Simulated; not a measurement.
## Which arrangement of a defect in cubic perovskite CsCaF3 is lowest?

Calculated with an electronic-structure code (density functional theory, PAW, plane waves); no spin–orbit coupling unless a column names it. Supercell Cs8Sb2Ca6F24, charge 0, a = 8.989 Å, b = 8.989 Å, c = 8.989 Å, α = 90.00°, β = 90.00°, γ = 90.00°, the single k point (¼, ¼, ¼) without its symmetry partners. All starts hold the same atoms, so total energies compare directly. Each was relaxed with PBEsol in a fixed cell; other functionals are single points on PBEsol atoms.

Starts (places in fractions of the cell):
- start 1: Sb started on a Ca site and Sb started on a Ca site, 7.78 Å apart on the ideal sites at (0.250, 0.250, 0.250; 0.750, 0.750, 0.750)
- start 2: Sb started on a Ca site and Sb started on a Ca site, 6.36 Å apart on the ideal sites at (0.250, 0.250, 0.250; 0.250, 0.750, 0.750)
- start 3: Sb started on a Ca site and Sb started on a Ca site, 4.49 Å apart on the ideal sites at (0.250, 0.250, 0.250; 0.250, 0.250, 0.750)

**Question.** Which start is likely to end lowest, and by about how much?

**Answer.** PBEsol: start 3, by 1.06 eV over the next; HSE06: start 3, by 1.28 eV over the next.

| start | PBEsol energy above the lowest (eV) | HSE06 energy above the lowest (eV) | moment (μB; PBEsol, HSE06) | nearest atoms at the end (Å) |
| --- | --- | --- | --- | --- |
| start 1 | 1.30 | 1.54 | 0 (no spin) | F 2.22, F 2.22, F 2.31, F 2.32 |
| start 2 | 1.06 | 1.28 | 0 (no spin) | F 2.22, F 2.29, F 2.30, F 2.33 |
| start 3 | 0.00 | 0.00 | 0 (no spin) | F 2.00, F 2.06, F 2.21, F 2.21 |

The functionals agree on the lowest. By HSE06 the Boltzmann weight of the second against the lowest is about 3e-07 at 1000 K, before site counts and vibrations. In start 3 the two lie half a cell apart, so each meets a partner on both sides. In start 3 an atom moved over 1.2 Å, so the end is another structure than the start's name says.

Nearest atoms count from the first placed atom, else from the first vacant site. Each end is a point of small forces, not tested as a minimum, and a lower structure may exist that no start reached. The ideal cubic host may itself distort, and open points of one kind can be equal by symmetry.

Wall time of the runs with 40 atoms in the input: PBEsol relaxation (3 runs), 48 to 76 s each; HSE06 single point (3 runs), 48 to 62 s each. They ran on 8 threads of various AMD EPYC and Intel Xeon processors. Launch command: `dft run in.yaml --threads 8 --pin off --max-ram 13300MiB --runs-dir r --events-out ev --progress --plain`. The times give a sense of scale, and aren't a controlled comparison. The machines were shared, and the program was a development build.
